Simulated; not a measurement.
A crystal relaxed with r2SCAN in a plane-wave code has space group C2/m (No. 12) and a = 13.755 Å, b = 3.399 Å, c = 8.354 Å, β = 99.4°.

```csv
atom,site,x,y,z
Y,4i,0.6351,0.0000,0.4824
Y,4i,0.5345,0.5000,0.8185
Xx,4i,0.6983,0.0000,0.1370
O,4i,0.6303,0.5000,0.2801
O,4i,0.8208,0.0000,0.0181
O,4i,0.7929,0.0000,0.3620
O,4i,0.9719,0.5000,0.3445
O,2b,0.0000,0.5000,0.0000
```

r2SCAN gives an indirect gap of 4.37 eV, from Γ to Y₂; the least direct gap is 4.58 eV at C₂–Y₂ (0.47 of the way from C₂). The HSE06 gap is indirect, 5.44 eV (Γ to Y₂), below the direct gap of 5.73 eV at Y₂. PBE gives an indirect gap of 3.86 eV, from Γ to Y₂; the least direct gap is 4.10 eV at C₂–Y₂ (0.70 of the way from C₂). Meshes: r2SCAN 8×8×4, HSE06 4×4×2, PBE 8×8×4. r2SCAN's ε∞ is 4.1, 4.3 and 4.4 along x, y and z.

**Question.** Which element is Xx?
A. La
B. Lu
C. Sc

**Answer.** C. Xx is Sc: Y4Sc2O9 on the sites of the B-type structure (relaxed group C2/m). Around Y lie 7 O at 2.23–2.54 Å; around Y lie 6 O at 2.17–2.38 Å; around Sc lie 7 O at 2.09–2.78 Å; around O lie 3 Y at 2.28–2.39 Å and 2 Sc at 2.36 Å; around O lie 3 Sc at 2.09–2.13 Å and 1 Y at 2.22 Å; around O lie 1 Sc at 2.10 Å and 3 Y at 2.27–2.54 Å; around O lie 4 Y at 2.17–2.35 Å; around O lie 4 Y at 2.38 Å and 2 Sc at 2.78 Å.

These are computed values for a spin-unpolarised cell that may be hypothetical; none is a measurement.

The meshes of the hybrids are coarse, so their gaps aren't converged to the digits shown.

For a response run the program warns that the ground state's bands aren't all converged, so ε∞ carries an extra error.

Timing: 7 timed runs behind this (inputs of 15 atoms) took 29 s to 6.3 min of wall time each (median 2.2 min), on one NVIDIA H100 GPU, with 2 threads of AMD EPYC 7R13 (Zen 3). Among them: PBE band structure, 29 s; r2SCAN single point, 71 s; HSE06 single point, 2.2 min; r2SCAN relaxation, 4.4 min; PBE relaxation, 6.3 min. This isn't a like-for-like benchmark. The hosts were shared with other jobs. The program was a development build.
